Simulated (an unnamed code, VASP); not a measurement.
## ZrSi6 in VASP and in the unnamed code

```
CELL_PARAMETERS angstrom
4.75250 0.00000 0.00000
0.00000 4.75250 0.00000
0.00000 0.00000 4.75250
ATOMIC_POSITIONS crystal
Zr 0.00000 0.00000 0.00000
Si 0.20700 0.50000 0.50000
Si 0.50000 0.20700 0.50000
Si 0.79300 0.50000 0.50000
Si 0.50000 0.79300 0.50000
Si 0.50000 0.50000 0.20700
Si 0.50000 0.50000 0.79300
```

Change from the starting cell: species swapped into the YB6 type (Pm-3m, No. 221).

Alike in both runs: task relaxation of cell and atoms; functional PBE; k mesh 4 × 4 × 4; occupations gaussian, width 0.1 eV; no spin polarisation.

|  | VASP | unnamed code |
| --- | --- | --- |
| version | VASP 6.6.1 | unnamed code |
| potentials or method | VASP PAW PBE potentials, release 64 (Zr_sv, Si) | scalar-relativistic, plane waves, PAW |
| plane-wave cutoff (eV) | 600 | 420 |
| valence electrons in the cell | 36 | 36 |

The unnamed code gave:

```
gap on the k mesh at the Fermi level, each at its own relaxed structure (eV) : none
relaxed volume (Å³/atom)                                                     : 25.88
relaxed cell length with the largest relative difference (Å)                 : 5.659
energy change over the relaxation (meV/atom)                                 : -1979
```

Question: Estimate VASP's values.

Answer: gap on the k mesh at the Fermi level, each at its own relaxed structure (eV): none; relaxed volume (Å³/atom): 25.93; relaxed cell length with the largest relative difference (Å): 5.662; energy change over the relaxation (meV/atom): -1959.

A gap of «none» marks a metal or a gap that the smearing closes.

Caveats: the volume moved by over 15 % (VASP).

Time and hardware:

- unnamed code: 43 s of wall time on 1 thread of an Arm Neoverse N1, started by `dft run input.yaml --threads 1 --pin off --max-ram 2048MiB --backend cpu --events-out ev --progress --plain --runs-dir out`.

Each run was timed once on a host shared with other jobs, which can slow it. The unnamed code's time covers its whole relaxation, of 10 steps. The unnamed code was a development build. These times show the scale of the cost.
